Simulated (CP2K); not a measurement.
Runs of CP2K 2026.2 on GePd. It takes space group Pm-3m (No. 221, cubic). The conventional cell has a = 3.172 Å, b = 3.172 Å, c = 3.172 Å, α = 90.00°, β = 90.00°, γ = 90.00°. Around Ge (site symmetry m-3m) lie 8 Pd at 2.75 Å. Pd (site symmetry m-3m) has 8 Ge at 2.75 Å as nearest neighbours. The cell was built by a generator and needn't be a form met in nature.

```tsv
task	level	potentials or basis	smearing	EPS_DEFAULT	NGRIDS	points a segment of the path (NPOINTS)	bands added on the path	CUTOFF of the grids	gap on the mesh (eV)	pressure (GPa)
band structure	r2SCAN	POTENTIAL_UZH Ge GTH-SCAN-q4, Pd GTH-SCAN-q18; TZVP-MOLOPT-SCAN-GTH basis	fermi-dirac 0.01 eV	1.0E-9	5	6	6	675 Ry	none	(a)
band structure	PBEsol	POTENTIAL_UZH Ge GTH-PBE-q4, Pd GTH-PBE-q18; TZVP-MOLOPT-PBE-GTH basis	fermi-dirac 0.05 eV	1.0E-9	4	8	4	500 Ry	none	-2.3
single point	PBE	POTENTIAL_UZH Ge GTH-PBE-q4, Pd GTH-PBE-q18; TZVP-MOLOPT-PBE-GTH basis	fermi-dirac 0.05 eV	1.0E-10	5	-	-	500 Ry	none	2.2
band structure	LDA	GTH_POTENTIALS Ge GTH-PADE-q4, Pd GTH-PADE-q18; TZVP-MOLOPT-PBE-GTH basis	fermi-dirac 0.05 eV	1.0E-9	5	10	4	500 Ry	none	-11.0
```

Alike in all rows: no spin polarisation; cell as given; k mesh 8 × 8 × 8.

Problem. Estimate the missing entries.

Solution. (a) -3.0.

Caveats: the basis of atomic orbitals isn't converged, which shifts pressures, moduli and gaps; the potentials were made for another functional, which shifts forces and pressure (some runs).

A k mesh can miss the band edges, and the runs leave out spin-orbit coupling on Ge, Pd.

A gap of «none» marks a metal or a gap under the smearing width.

Not every run made on this cell is shown here.

Wall-clock times with 2 atoms in the input: PBEsol band structure, 31 s; LDA band structure, 31 s; PBE single point, 42 s; r2SCAN band structure, 69 s. They ran on one thread of Arm Neoverse V2. Launch command of the longest: `OMP_NUM_THREADS=1 cp2k.psmp -i gepd_bands.inp -o gepd_bands.out`. Each time covers all that its run computed. The hosts were shared with other jobs.
